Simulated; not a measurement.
Method: DFT PBE, scalar-relativistic, plane waves, PAW. All cells share a 420 eV cutoff and Γ-centred k meshes spaced at most about 0.3 Å⁻¹ (about 0.25 or finer for metals, 2π included). No spin polarisation.

These are static total energies at zero pressure.

Question: Which of these relaxed structures of Ga2GeO3 is the lowest in energy?
A.

```cif
data_structure
_symmetry_space_group_name_H-M 'Cmmm'
_symmetry_Int_Tables_number 65
_cell_length_a 4.3647
_cell_length_b 8.9883
_cell_length_c 4.4376
_cell_angle_alpha 90.000
_cell_angle_beta 90.000
_cell_angle_gamma 90.000
_cell_volume 174.09
loop_
_atom_site_label
_atom_site_type_symbol
_atom_site_symmetry_multiplicity
_atom_site_Wyckoff_symbol
_atom_site_fract_x
_atom_site_fract_y
_atom_site_fract_z
_atom_site_occupancy
Ga1 Ga 4 j 0.50000 0.86948 0.50000 1
Ge1 Ge 2 a 0.00000 0.00000 0.00000 1
O1 O 4 j 0.00000 0.83861 0.50000 1
O2 O 2 b 0.50000 0.00000 0.00000 1
```

B.

```cif
data_structure
_symmetry_space_group_name_H-M 'P6/mmm'
_symmetry_Int_Tables_number 191
_cell_length_a 5.5063
_cell_length_b 5.5063
_cell_length_c 2.7889
_cell_angle_alpha 90.000
_cell_angle_beta 90.000
_cell_angle_gamma 120.000
_cell_volume 73.23
loop_
_atom_site_label
_atom_site_type_symbol
_atom_site_symmetry_multiplicity
_atom_site_Wyckoff_symbol
_atom_site_fract_x
_atom_site_fract_y
_atom_site_fract_z
_atom_site_occupancy
Ga1 Ga 2 c 0.33333 0.66667 0.00000 1
Ge1 Ge 1 b 0.00000 0.00000 0.50000 1
O1 O 3 g 0.50000 0.00000 0.50000 1
```

C.

```cif
data_structure
_symmetry_space_group_name_H-M 'P-4m2'
_symmetry_Int_Tables_number 115
_cell_length_a 3.0716
_cell_length_b 3.0716
_cell_length_c 7.7044
_cell_angle_alpha 90.000
_cell_angle_beta 90.000
_cell_angle_gamma 90.000
_cell_volume 72.69
loop_
_atom_site_label
_atom_site_type_symbol
_atom_site_symmetry_multiplicity
_atom_site_Wyckoff_symbol
_atom_site_fract_x
_atom_site_fract_y
_atom_site_fract_z
_atom_site_occupancy
Ga1 Ga 2 g 0.00000 0.50000 0.65778 1
Ge1 Ge 1 a 0.00000 0.00000 0.00000 1
O1 O 1 b 0.50000 0.50000 0.00000 1
O2 O 2 g 0.00000 0.50000 0.39282 1
```

Answer: B. The next of these, A, lies 67 meV/atom higher. Forms: B P6/mmm; A Cmmm; C P-4m2. Counting O atoms around Ga and Ge (those within 1.25 times the shortest such distance or 1.15 times the sum of covalent radii; a plus sign parts nearer from farther groups; the shortest distance is added where it is long for a bond): B has Ga 6, Ge 6 from 2.8 Å; A has Ga 1+2, Ge 2+4; C has Ga 5, Ge 4. All come from invented guesses.

For metals, differences of a few meV/atom aren't resolved. No dispersion correction is applied, so the spacing and binding between layers, chains or molecules are poorly described (Cmmm), and this can change margins and order among such cells. Cells relaxed within their symmetry can be saddle points. Some types were kept out of the candidates beforehand, so the set may lack a known form.
